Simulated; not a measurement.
# TaNO: the cost of one run

Program: an electronic-structure code. Level of theory: DFT PBE, scalar-relativistic, plane waves, PAW. These are calculated values, not measurements.

1 further run of the same task is left out (set aside as unsound or not needed). Runs told in other sessions of the task aren't counted.

### 1 Starting point

The structure is hexagonal, space group P6_3mc (No. 186). Conventional cell: a = 3.541 Å, b = 3.541 Å, c = 5.915 Å, α = 90.00°, β = 90.00°, γ = 120.00°. Ta (site symmetry 3m) is surrounded by 6 N at 2.40 to 2.66 Å and 6 O at 2.44 to 2.61 Å. N (site symmetry 3m) has 4 O at 2.08 to 2.58 Å and 6 Ta at 2.40 to 2.66 Å in its first shell of neighbours. O (site symmetry 3m) is surrounded by 4 N at 2.08 to 2.58 Å and 6 Ta at 2.44 to 2.61 Å.

Structure file:

```
Ta N O
1.0
     3.54101    0.00000    0.00000
    -1.77050    3.06660    0.00000
     0.00000    0.00000    5.91541
Ta N O
2 2 2
Cartesian
  0.0000 0.0000 0.0000
  0.0000 0.0000 2.9577
  0.0000 2.0444 4.2112
  1.7705 1.0222 1.2535
  0.0000 2.0444 1.6279
  1.7705 1.0222 4.5856
```

This is candidate A: YbCuGe type (P6_3mc, No. 186).

(A quick probe on a coarse mesh, which set the mesh and smearing, is not shown.)

### 3 Rough relaxation on the coarse mesh (candidate A)

Input file input.yaml:

```yaml
crystal:
  lattice:
    - [3.5410080492, 0.0, 0.0]
    - [-1.7705040246, 3.0666029257, 0.0]
    - [0.0, 0.0, 5.9154090438]
  atoms:
    - { symbol: Ta, position: [0.0, 0.0, 0.0] }
    - { symbol: Ta, position: [0.0, 0.0, 0.5] }
    - { symbol: "N", position: [0.3333333333, 0.6666666667, 0.7119] }
    - { symbol: "N", position: [0.6666666667, 0.3333333333, 0.2119] }
    - { symbol: O, position: [0.3333333333, 0.6666666667, 0.2752] }
    - { symbol: O, position: [0.6666666667, 0.3333333333, 0.7752] }
basis:
  ecutwfc: 420
kpoints:
  mp_grid: { grid: [6, 6, 4] }
hamiltonian:
  xc: pbe
scf:
  occupations: { method: gaussian, width: 0.1 }
  lower_state_search: "off"
output:
  forces: true
  stress: true
  eigenvalues: true
relax:
  adjacent_minimum: "off"
  f_tol: 0.04
  max_steps: 70
  cell: { stress_tol: 0.4 }
```

Started as:

```bash
$ dft run input.yaml --threads 1 --pin off --max-ram 2560MiB --backend cpu --events-out ev --progress --plain --runs-dir out
```

Q: Estimate wall time and peak memory on 1 thread of Oxide Virtual Turin-like (Zen 5), shared host.

About 2.4 min, with a peak of 0.41 GiB.
